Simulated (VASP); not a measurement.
**MgS (strained zincblende), PBE single-point calculation: the unnamed code's output and VASP's**

```cif
data_structure
_symmetry_space_group_name_H-M 'P 1'
_symmetry_Int_Tables_number 1
_cell_length_a 3.9835
_cell_length_b 3.9835
_cell_length_c 4.0035
_cell_angle_alpha 59.834
_cell_angle_beta 59.834
_cell_angle_gamma 60.332
_cell_volume 44.92
loop_
_atom_site_label
_atom_site_type_symbol
_atom_site_fract_x
_atom_site_fract_y
_atom_site_fract_z
_atom_site_occupancy
Mg1 Mg 0.00000 0.00000 0.00000 1
S1 S 0.25000 0.25000 0.25000 1
```

The unnamed code printed

```
SCF 1 converged in 6 iterations: F = -2828.713809 eV  dr2 = 6.11e-8
  greatest PAW one-centre occupation: 1.000 electrons in one spin orbital (limit 2), on the Mg atom at site 0 (counted from 0), in its partial waves of l = 0
NSCF: frozen V_eff on 6 k-points
SCF converged after 6 iterations
Free energy (F): -2828.713809 eV
Harris-Foulkes:  -2828.713809 eV  (|F-HF|=3.94e-8)
Internal energy: -2828.713809 eV  (E = F + TS)
E sigma→0 (E₀):  -2828.713809 eV
Fermi energy:    4.991223 eV
--- Per-component energies (eV) ---
  E_band       = -368.404331
  E_kinetic    = 184.329373
  E_local      = -1879.401233  (includes V_loc(G=0)·N_el)
  E_nonlocal   = 123.612260
  E_hartree    = 681.044925
  E_xc         = -127.201061
  E_vxc        = -126.239396  (∫ρ·V_xc dr)
  E_paw        = -892.707081  (= ΣΔE_a)
  E_vpaw       = -32.794911  (= ΣTr[D̂ρ^β])
  E_aug_tail   = -0.000002  (compensation charges beyond the density's cutoff)
  E_ewald      = -918.390989
  E_smearing   = -0.000000  (= −TS)
  E_closure    = -0.000000  (closes the sum)
  Σ components = -2828.713809   (vs F -2828.713809, Δ=0.00e0)
--- Forces (eV/Å), atoms counted from 1 ---
  atom   1  Mg    -0.00000000    -0.00000000     0.00000000
  atom   2  S      0.00000000     0.00000000     0.00000000
  max |Σ_I F_I| component: 2.08e-16 eV/Å
--- Stress (GPa, compression-positive) ---
        1.626919       0.000000      -0.000000
        0.000000       1.626919      -0.000000
       -0.000000      -0.000000       1.817850
  P = ⅓ Tr σ = 1.6906 GPa (16.906 kbar)
--- Band table (eV; the first three rows and the last of 59) ---
  k-point 0: bands = ["-70.5236", "-37.2796", "-37.2774", "-37.2774", "-8.0845", "3.2068", "3.2068", "3.2327", "6.7311", "11.1721", "11.1721", "11.1817"]
  k-point 1: bands = ["-70.5236", "-37.2798", "-37.2777", "-37.2775", "-7.9948", "2.5322", "3.1508", "3.1735", "7.3919", "10.9905", "11.3459", "11.3611"]
  k-point 2: bands = ["-70.5236", "-37.2803", "-37.2782", "-37.2776", "-7.7624", "1.3522", "3.0243", "3.0589", "8.2412", "11.0374", "11.3503", "11.4236"]
  k-point 58: bands = ["-70.5235", "-37.2823", "-37.2784", "-37.2784", "-7.1467", "0.4120", "2.1463", "2.1463", "7.0792", "8.8263", "14.5530", "15.5754"]
```

The two codes use different PAW datasets and cutoffs. VASP's cell holds 8 valence electrons and the unnamed code's 16. The unnamed code's stress includes a Pulay correction; VASP's doesn't.

Task: What does VASP give for the same cell and level of theory?

Result: gap between bands v and c 3.49 eV; least direct gap 3.49 eV; pressure 1.5 GPa.

From OUTCAR

```
k-points           NKPTS =     59   k-points in BZ     NKDIM =     59   number of bands    NBANDS=     11

   NELECT =       8.0000    total number of electrons

   dimension x,y,z NGX =    30 NGY =   30 NGZ =   30
   dimension x,y,z NGXF=    60 NGYF=   60 NGZF=   60

  energy-cutoff  :      520.00
  volume of cell :       44.92
      direct lattice vectors                 reciprocal lattice vectors
     0.000000000  2.830876841  2.802568073    -0.176623721  0.176623721  0.178407798
     2.830876841  0.000000000  2.802568073     0.176623721 -0.176623721  0.178407798
     2.830876841  2.830876841  0.000000000     0.176623721  0.176623721 -0.178407798

 k-points in reciprocal lattice and weights: KPOINTS created by Atomic Simulation Env
   0.00000000  0.00000000  0.00000000       0.002
   0.12500000  0.00000000  0.00000000       0.016
   0.25000000  0.00000000  0.00000000       0.016
   0.37500000  0.00000000  0.00000000       0.016
   0.50000000  0.00000000  0.00000000       0.008
   0.12500000  0.12500000  0.00000000       0.004
   0.25000000  0.12500000  0.00000000       0.016
   0.37500000  0.12500000  0.00000000       0.016
   ...

 E-fermi :   1.6083

 k-point     1 :       0.0000    0.0000    0.0000
  band No.  band energies     occupation
      1     -10.1744      2.00000
      2       1.1177      2.00000
      3       1.1177      2.00000
      4       1.1434      2.00000
      5       4.6344      0.00000
      6       9.0996      0.00000
      7       9.0996      0.00000
      8       9.1089      0.00000
      9      11.8945      0.00000
     10      12.0606      0.00000
     11      14.9341      0.00000

 k-point     2 :       0.1250    0.0000    0.0000
  band No.  band energies     occupation
      1     -10.0853      2.00000
      2       0.4414      2.00000
      3       1.0613      2.00000
      4       1.0840      2.00000
      5       5.2960      0.00000
      6       8.9155      0.00000
      7       9.2741      0.00000
      8       9.2893      0.00000
      9      11.4545      0.00000
     10      11.5839      0.00000
     11      14.3012      0.00000

 k-point     3 :       0.2500    0.0000    0.0000
  band No.  band energies     occupation
      1      -9.8546      2.00000
      2      -0.7407      2.00000
      3       0.9341      2.00000
      4       0.9686      2.00000
      5       6.1464      0.00000
      6       8.9577      0.00000
      7       9.2787      0.00000
      8       9.3523      0.00000
      9      11.5638      0.00000
     10      11.5925      0.00000
     11      13.4362      0.00000

 k-point     4 :       0.3750    0.0000    0.0000
  band No.  band energies     occupation
      1      -9.5961      2.00000
      2      -1.6775      2.00000
      3       0.8176      2.00000
      4       0.8630      2.00000
      5       6.3114      0.00000
      6       8.9043      0.00000
      7       8.9990      0.00000
      8       9.5398      0.00000
      9      12.8628      0.00000
     10      12.9085      0.00000
     11      13.4464      0.00000

 k-point     5 :       0.5000    0.0000    0.0000
  band No.  band energies     occupation
      1      -9.4787      2.00000
      2      -2.0335      2.00000
      3       0.7720      2.00000
      4       0.8217      2.00000
      5       6.2769      0.00000
      6       8.7310      0.00000
      7       8.8296      0.00000
      8       9.7817      0.00000
      9      14.0882      0.00000
     10      14.2906      0.00000
     11      14.3847      0.00000

 k-point     6 :       0.1250    0.1250    0.0000
  band No.  band energies     occupation
      1     -10.0542      2.00000
      2       0.4570      2.00000
      3       0.9309      2.00000
      4       0.9309      2.00000
      5       5.5280      0.00000
      6       8.5505      0.00000
      7       9.5255      0.00000
      8       9.5255      0.00000
      9      10.6560      0.00000
     10      12.1636      0.00000
     11      15.5045      0.00000

 k-point     7 :       0.2500    0.1250    0.0000
  band No.  band energies     occupation
      1      -9.8692      2.00000
      2      -0.4337      2.00000
      3       0.7589      2.00000
      4       0.8152      2.00000
      5       6.3223      0.00000
      6       8.2860      0.00000
      7       9.3224      0.00000
      8       9.8095      0.00000
      9      10.6903      0.00000
     10      12.3830      0.00000
     11      14.6117      0.00000

 k-point     8 :       0.3750    0.1250    0.0000
  band No.  band energies     occupation
      1      -9.6166      2.00000
      2      -1.3663      2.00000
      3       0.6237      2.00000
      4       0.6469      2.00000
      5       6.6833      0.00000
      6       8.3617      0.00000
      7       9.1727      0.00000
      8       9.5364      0.00000
      9      11.9250      0.00000
     10      13.4797      0.00000
     11      14.2266      0.00000

 ...

  Total        0.4139413      0.4139413      0.4681559      0.0000000      0.0000000      0.0000000
  in kB       14.7645853     14.7645853     16.6983262      0.0000000      0.0000000      0.0000000
  external PRESSURE =      15.4091656 kB  Pullay stress =       0.0000000 kB

 POSITION                                       TOTAL-FORCE (eV/Angst)
 -----------------------------------------------------------------------------------
      0.00000      0.00000      0.00000        -0.000000     -0.000000     -0.000000
      1.41544      1.41544      1.40128         0.000000      0.000000      0.000000
 -----------------------------------------------------------------------------------
    total drift:                                0.000000      0.000000     -0.000000

  FREE ENERGIE OF THE ION-ELECTRON SYSTEM (eV)
  ---------------------------------------------------
  free  energy   TOTEN  =        -8.4669003486 eV

  energy  without entropy=       -8.4669003486  energy(sigma->0) =       -8.46690035
```

Run time: the PBE single point behind this (2 atoms in its input) took 22 s of wall time on one MPI rank of Intel Xeon Platinum 8488C. Command: `mpirun -np 1 vasp_std`. The host was shared with other jobs.
